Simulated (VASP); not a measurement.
# GaAs: gap at finite temperature by one special displaced supercell, 2 variants

GaAs, F-43m (no. 216), 2 atoms in the cell. PBEsol, special (one-shot) thermal displacements in a supercell; PAW potentials As, Ga_d (PBE set).

| Variation | Zero-point change of the gap (meV) | Gap with the atoms at rest (eV) | Atoms | Time (s) |
|---|---|---|---|---|
| one-shot structures of the same supercell | -27 | 0.422 | 54 | 1808 |
| levels with spin-orbit coupling (averaged over the edge states that stay equal with it) | -27 | 0.315 | 54 | 3061 |

Limits: The shift is that of supercells of 54 atoms and isn't converged in their size; the gap is that between states which the supercell folds onto Gamma, and can miss the true band edges; in this polar crystal the coupling to long waves, often the larger part of the shift, is missing.

## Input of the first row

INCAR.step1:
```
  PREC = Accurate
  ENCUT = 330
  EDIFF = 1E-8
  LREAL = False
  LASPH = True
  LWAVE = False
  LCHARG = False
  ALGO = Normal
  NELM = 100
  ISMEAR = 0
  SIGMA = 0.01
  EFERMI = MIDGAP
  GGA = PS
  IBRION = 2
  ISIF = 3
  NSW = 60
  EDIFFG = -0.001
```

INCAR.step2:
```
ALGO = Normal
EDIFF = 1E-6
EFERMI = MIDGAP
ENCUT = 330
GGA = PS
IBRION = 6
ISMEAR = 0
KPAR = 2
LASPH = T
LCHARG = F
LREAL = F
LWAVE = F
NELM = 100
NFREE = 2
NSW = 1
PHON_LMC = T
PHON_NSTRUCT = 0
PHON_NTLIST = 5
PHON_TLIST = 0.0 150.0 300.0 450.0 600.0
POTIM = 0.015
PREC = Accurate
SIGMA = 0.01
```

INCAR.step3:
```
ALGO = Normal
EDIFF = 1E-6
EFERMI = MIDGAP
ENCUT = 330
GGA = PS
ISMEAR = 0
LASPH = T
LCHARG = F
LREAL = Auto
LWAVE = F
NBANDS = 267
NCORE = 2
NELM = 100
PREC = Normal
SIGMA = 0.01
```

KPOINTS.step1:
```
k-points
0
Gamma
  9 9 9
```

KPOINTS.step2:
```
Automatic mesh
0
Gamma
  2 2 2
  0 0 0
```

POSCAR.step1:
```
GaAs
1.0
    0.0000000000      2.8268500000      2.8268500000
    2.8268500000      0.0000000000      2.8268500000
    2.8268500000      2.8268500000      0.0000000000
As Ga
1 1
Direct
    0.7500000000      0.7500000000      0.7500000000
    0.0000000000      0.0000000000      0.0000000000
```

POSCAR.step2:
```
As Ga
 1.0000000000000000
     0.0000000000000000    8.4920711722211557    8.4920711722211557
     8.4920711722211557    0.0000000000000000    8.4920711722211557
     8.4920711722211557    8.4920711722211557    0.0000000000000000
 As  Ga
  27  27
Direct
  0.2500000000000000  0.2500000000000000  0.2500000000000000
  0.2500000000000000  0.2500000000000000  0.5833333333333333
  0.2500000000000000  0.2500000000000000  0.9166666666666667
  0.2500000000000000  0.5833333333333333  0.2500000000000000
  0.2499999999999999  0.5833333333333334  0.5833333333333334
  0.2499999999999998  0.5833333333333330  0.9166666666666670
  0.2500000000000000  0.9166666666666667  0.2500000000000000
  0.2499999999999998  0.9166666666666665  0.5833333333333335
  0.2500000000000001  0.9166666666666666  0.9166666666666666
  0.5833333333333333  0.2500000000000000  0.2500000000000000
  0.5833333333333334  0.2499999999999999  0.5833333333333334
  0.5833333333333330  0.2499999999999998  0.9166666666666670
  0.5833333333333334  0.5833333333333334  0.2499999999999999
  0.5833333333333334  0.5833333333333334  0.5833333333333334
  0.5833333333333334  0.5833333333333334  0.9166666666666666
  0.5833333333333333  0.9166666666666667  0.2500000000000000
  0.5833333333333331  0.9166666666666664  0.5833333333333336
  0.5833333333333336  0.9166666666666669  0.9166666666666664
  0.9166666666666667  0.2500000000000000  0.2500000000000000
  0.9166666666666665  0.2499999999999998  0.5833333333333335
  0.9166666666666666  0.2500000000000001  0.9166666666666666
  0.9166666666666667  0.5833333333333333  0.2500000000000000
  0.9166666666666664  0.5833333333333331  0.5833333333333336
  0.9166666666666669  0.5833333333333336  0.9166666666666664
  0.9166666666666666  0.9166666666666666  0.2500000000000001
  0.9166666666666666  0.9166666666666666  0.5833333333333334
  0.9166666666666666  0.9166666666666666  0.9166666666666666
  0.0000000000000000  0.0000000000000000 -0.0000000000000000
  0.0000000000000000  0.0000000000000000  0.3333333333333333
  0.0000000000000000  0.0000000000000000  0.6666666666666666
  0.0000000000000000  0.3333333333333333 -0.0000000000000000
 -0.0000000000000001  0.3333333333333333  0.3333333333333334
  0.0000000000000001  0.3333333333333335  0.6666666666666665
  0.0000000000000000  0.6666666666666666 -0.0000000000000000
  0.0000000000000001  0.6666666666666667  0.3333333333333333
 -0.0000000000000001  0.6666666666666665  0.6666666666666667
  0.3333333333333333  0.0000000000000000 -0.0000000000000000
  0.3333333333333333 -0.0000000000000001  0.3333333333333334
  0.3333333333333335  0.0000000000000001  0.6666666666666665
  0.3333333333333333  0.3333333333333333 -0.0000000000000000
  0.3333333333333333  0.3333333333333333  0.3333333333333333
  0.3333333333333333  0.3333333333333333  0.6666666666666667
  0.3333333333333333  0.6666666666666666 -0.0000000000000000
  0.3333333333333335  0.6666666666666669  0.3333333333333331
  0.3333333333333331  0.6666666666666664  0.6666666666666669
  0.6666666666666666  0.0000000000000000 -0.0000000000000000
  0.6666666666666667  0.0000000000000001  0.3333333333333333
  0.6666666666666665 -0.0000000000000001  0.6666666666666667
  0.6666666666666666  0.3333333333333333 -0.0000000000000000
  0.6666666666666669  0.3333333333333335  0.3333333333333331
  0.6666666666666664  0.3333333333333331  0.6666666666666669
  0.6666666666666666  0.6666666666666666 -0.0000000000000000
  0.6666666666666666  0.6666666666666666  0.3333333333333334
  0.6666666666666666  0.6666666666666666  0.6666666666666666
```

Commands (each step's output is kept before the next begins; the step before writes the POSCAR.T files):
```
cat potpaw_PBE.64/As/POTCAR potpaw_PBE.64/Ga_d/POTCAR > POTCAR
cp INCAR.step1 INCAR
cp KPOINTS.step1 KPOINTS
cp POSCAR.step1 POSCAR
mpirun -np 8 vasp_std > vasp.out
cp CONTCAR POSCAR
cp INCAR.step2 INCAR
cp KPOINTS.step2 KPOINTS
cp POSCAR.step2 POSCAR
mpirun -np 8 vasp_std > vasp.out
cp INCAR.step3 INCAR
mpirun -np 8 vasp_std > vasp.out
cp POSCAR.T=0. POSCAR
mpirun -np 8 vasp_std > vasp.out
cp POSCAR.T=150. POSCAR
mpirun -np 8 vasp_std > vasp.out
cp POSCAR.T=300. POSCAR
mpirun -np 8 vasp_std > vasp.out
cp POSCAR.T=450. POSCAR
mpirun -np 8 vasp_std > vasp.out
cp POSCAR.T=600. POSCAR
mpirun -np 8 vasp_std > vasp.out
```

VASP 6.6.1 took 1808 s on 8 cores (AMD EPYC 9R45 (Zen 5)), a shared host.
